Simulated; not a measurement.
Input

```yaml
crystal:
  lattice:
    - [0.0, 2.8389446993, 2.8389446993]
    - [2.8389446993, 0.0, 2.8389446993]
    - [2.8389446993, 2.8389446993, 0.0]
  atoms:
    - { symbol: Ga, position: [0.125, 0.125, 0.125] }
    - { symbol: Ga, position: [0.875, 0.875, 0.875] }
hamiltonian:
  xc: lda
  pseudopotentials:
    kind: paw_fr
    paw:
      Ga: "pseudopotentials/Ga.paw"
basis:
  ecutwfc: 420
  fft_grid_basis: typed
kpoints:
  mp_grid: { grid: [10, 10, 10], shift: [0, 0, 0] }
magnetization:
  noncollinear: true
  spin_orbit: true
scf:
  occupations: { method: fermi_dirac, width: 0.1 }
```

and its output:

```
Warning: the record states the generating functional pbe (its physics header spells it `PBE`), which answers neither for hamiltonian.xc's functional nor for the lda family's — results may be inconsistent (PPs are generated against a specific XC)
Engine: dft, aarch64-unknown-linux-gnu
Pseudopotentials: kind: paw_fr
Pseudopotential: Ga, paw_fr, valence charge 13, recommended cutoff 420 eV (normal) 
Functional definition: SPW92
  exchange = slater_x
  correlation = pw_c
non-collinear run that drives no moment, with spin-orbit: no starting moment large enough to seed its density (crystal.atoms[].spin), no starting occupations that ask for one, no magnetisation constraint and no magnetic field, so the semilocal B_xc is pinned to zero
Crystal: 2 atoms, lattice volume = 45.762 Å³
Basis set: ecut = 420 eV, 893 PW (Γ)
Bands: 34, of which v1, the nominal top of the filled ones, is band 26 counted from 1 (25 counted from 0)
Symmetry: 48 space group operations + 48 with time reversal
Magnetic group: BNS 227.129 (UNI 1631), of the structure as read, at distance tolerance 3.6e-5 Å
k-points: 47 of 1000
Projection manifold: j_resolved (fully-relativistic pseudo-atomic orbitals)
Non-local potential: Ga, projectors of the file, l = 0: 2, l = 1: 4, l = 2: 6, l = 3: 2
PAW form: soft (Blöchl's): semilocal exchange-correlation on the pseudo side does not see the compensation charge
PAW frozen core: Ga, regenerated for the run's functional, and the local potential with it (the file was generated under x = pbe(κ = 0.804, μ = 0.2195149727645171), c = pbe(β = 0.06672455060314922))
PAW one-centre angular grid: Ga, 590 points (default); XC on 64 Gauss nodes
Initial density: superposition of atomic densities (chi_scale 0.1, normalization cell)
Initial wavefunctions: pseudopotential atomic-orbital guess
Functional: x = slater, c = lda
SCF iter   1: F=—  HF=-7413.523722 eV  |F-HF|=—  |Δ(HF+E_count)|=         —  Δρ=2.38e-2  dr2=1.89e-1  dr2_m=0.00e0 (ungated)  ethr=3.10e-3  |M|=0.00e0 ∫|m|=0.00e0 μB  |m|>n=0.0e0 m-floor=0.0e0 τ_xc=0.0e0  β_m=0.30  ⟨swp⟩=6.1  Hψ=3665  notcnv=0  defer=36
spin=Noncollinear: Kerker preconditioning applied to the charge; magnetization (m_x, m_y, m_z) channels mix plain (no charge-response kernel on spin).
SCF iter   2: F=—  HF=-7413.484850 eV  |F-HF|=—  |Δ(HF+E_count)|=   3.89e-2  Δρ=1.69e-2  dr2=9.51e-2  dr2_m=0.00e0 (ungated)  ethr=7.27e-4  |M|=0.00e0 ∫|m|=0.00e0 μB  |m|>n=0.0e0 m-floor=0.0e0 τ_xc=0.0e0  β_m=0.52  ⟨swp⟩=2.9  Hψ=1523  notcnv=0  defer=100
SCF iter   3: F=—  HF=-7413.465472 eV  |F-HF|=—  |Δ(HF+E_count)|=   1.94e-2  Δρ=6.87e-3  dr2=1.75e-2  dr2_m=0.00e0 (ungated)  ethr=3.66e-4  |M|=0.00e0 ∫|m|=0.00e0 μB  |m|>n=0.0e0 m-floor=0.0e0 τ_xc=0.0e0  β_m=0.59  ⟨swp⟩=2.0  Hψ=846  notcnv=0  defer=100
SCF iter   4: F=—  HF=-7413.463736 eV  |F-HF|=—  |Δ(HF+E_count)|=   1.74e-3  Δρ=1.69e-3  dr2=1.73e-3  dr2_m=0.00e0 (ungated)  ethr=6.72e-5  |M|=0.00e0 ∫|m|=0.00e0 μB  |m|>n=0.0e0 m-floor=0.0e0 τ_xc=0.0e0  β_m=0.80  ⟨swp⟩=2.6  Hψ=1382  notcnv=0  defer=100
SCF iter   5: F=—  HF=-7413.463497 eV  |F-HF|=—  |Δ(HF+E_count)|=   2.39e-4  Δρ=4.01e-4  dr2=1.55e-4  dr2_m=0.00e0 (ungated)  ethr=6.64e-6  |M|=0.00e0 ∫|m|=0.00e0 μB  |m|>n=0.0e0 m-floor=0.0e0 τ_xc=0.0e0  β_m=0.90  ⟨swp⟩=2.0  Hψ=859  notcnv=0  defer=100
SCF iter   6: F=—  HF=-7413.463497 eV  |F-HF|=—  |Δ(HF+E_count)|=   9.93e-8  Δρ=1.35e-4  dr2=7.97e-6  dr2_m=0.00e0 (ungated)  ethr=5.95e-7  |M|=0.00e0 ∫|m|=0.00e0 μB  |m|>n=0.0e0 m-floor=0.0e0 τ_xc=0.0e0  β_m=0.95  ⟨swp⟩=2.8  Hψ=1342  notcnv=0  defer=100
SCF iter   7: F=—  HF=-7413.463497 eV  |F-HF|=—  |Δ(HF+E_count)|=   1.97e-7  Δρ=2.25e-5  dr2=1.18e-7  dr2_m=0.00e0 (ungated)  ethr=3.07e-8  |M|=0.00e0 ∫|m|=0.00e0 μB  |m|>n=0.0e0 m-floor=0.0e0 τ_xc=0.0e0  β_m=0.97  ⟨swp⟩=2.0  Hψ=882  notcnv=0  defer=100
SCF iter   8: F=-7413.463497 eV  HF=-7413.463497 eV  |F-HF|=1.50e-9  |Δ(HF+E_count)|=   1.55e-7  Δρ=3.15e-6  dr2=2.53e-9  dr2_m=0.00e0 (ungated)  ethr=3.85e-10  |M|=0.00e0 ∫|m|=0.00e0 μB  |m|>n=0.0e0 m-floor=0.0e0 τ_xc=0.0e0  ⟨swp⟩=2.0  Hψ=1596  notcnv=0
SCF 1 converged in 8 iterations: F = -7413.463497 eV  dr2 = 2.53e-9
SCF converged after 8 iterations
Magnetization: |M| = 0.0000 μB,  M = (+0.0000, +0.0000, +0.0000) μB
Absolute magnetization: 0.0000 μB (∫|m|)
  site 0: m = (+0.0000, +0.0000, +0.0000) μB, |m| = 0.0000 μB  (R = 1.01 Å)
  site 1: m = (+0.0000, +0.0000, +0.0000) μB, |m| = 0.0000 μB  (R = 1.01 Å)
Free energy (F): -7413.463497 eV
Harris-Foulkes:  -7413.463497 eV  (|F-HF|=1.50e-9)
Internal energy: -7413.425527 eV  (E = F + TS)
E sigma→0 (E₀):  -7413.444512 eV
Entropy (-TS):   -0.037970 eV (-18.985 meV/atom)
Fermi energy:    6.367854 eV
--- Per-component energies (eV) ---
  E_band       = -151.706887
  E_kinetic    = 231.450333
  E_local      = -4162.138460  (includes V_loc(G=0)·N_el)
  E_nonlocal   = 847.124087
  E_hartree    = 1931.886910
  E_xc         = -138.506509
  E_vxc        = -117.940584  (∫ρ·V_xc dr)
  E_paw        = -3817.930896  (= ΣΔE_a)
  E_vpaw       = -813.976190  (= ΣTr[D̂ρ^β])
  E_aug_tail   = -0.000270  (compensation charges beyond the density's cutoff)
  E_ewald      = -2308.778501
  E_core_change = 3.467778  (= ΣΔE_core)
  E_smearing   = -0.037970  (= −TS)
  E_closure    = 0.000000  (closes the sum)
  Σ components = -7413.463497   (vs F -7413.463497, Δ=0.00e0)
```

Launched by

```sh
dft run input.yaml --threads 2 --pin off --max-ram 5120MiB --backend cpu --events-out ev --progress --plain --runs-dir out
```

On 2 threads of Arm Neoverse V2 (shared host) this took about 3.5 s of wall time and 6.7 s of CPU time.
